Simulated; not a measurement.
A 12-atom cell of Ca3MgF8 built on the fluorite structure, 12 atoms and 96 valence electrons in a cell of about 150 Å³, was run 9 times, each time on 1 × NVIDIA H100 80GB HBM3 with 2 threads of AMD EPYC 7R13 Processor (Zen 3), with other jobs on the host.

```tsv
run	k mesh	irreducible k	cutoff (eV)	plane waves	bands	SCF iterations	wall time	peak host memory (GiB)
relaxation, PBE	4×4×6	28	420	3043	60	52	?	?
relaxation, r2SCAN	4×4×6	28	500	3819	60	33	40 s	1.5
bands, PBE	4×4×6	28	420	2941	55	7	36 s	1.3
single point, r2SCAN	4×4×6	28	500	3819	55	7	?	?
single point, HSE06	2×2×4	9	420	2941	55	14	?	?
field response, r2SCAN	4×4×6	52	500	3819	60	10	58 s	3.4
relaxation, PBEsol	4×4×6	28	420	2933	60	47	?	?
Γ phonons, PBEsol	4×4×6	52	420	2933	60	11	42 s	2.6
single point, PBE0	2×2×4	9	420	2941	55	15	31 s	1.9
```

(1) What time and memory did the runs marked ? need?

Answers

(1)
```json
{"run": "relaxation, PBEsol", "wall time": "19 s", "peak host memory (GiB)": "1.3"}
{"run": "single point, HSE06", "wall time": "41 s", "peak host memory (GiB)": "1.9"}
{"run": "single point, r2SCAN", "wall time": "14 s", "peak host memory (GiB)": "1.5"}
{"run": "relaxation, PBE", "wall time": "43 s", "peak host memory (GiB)": "1.3"}
```
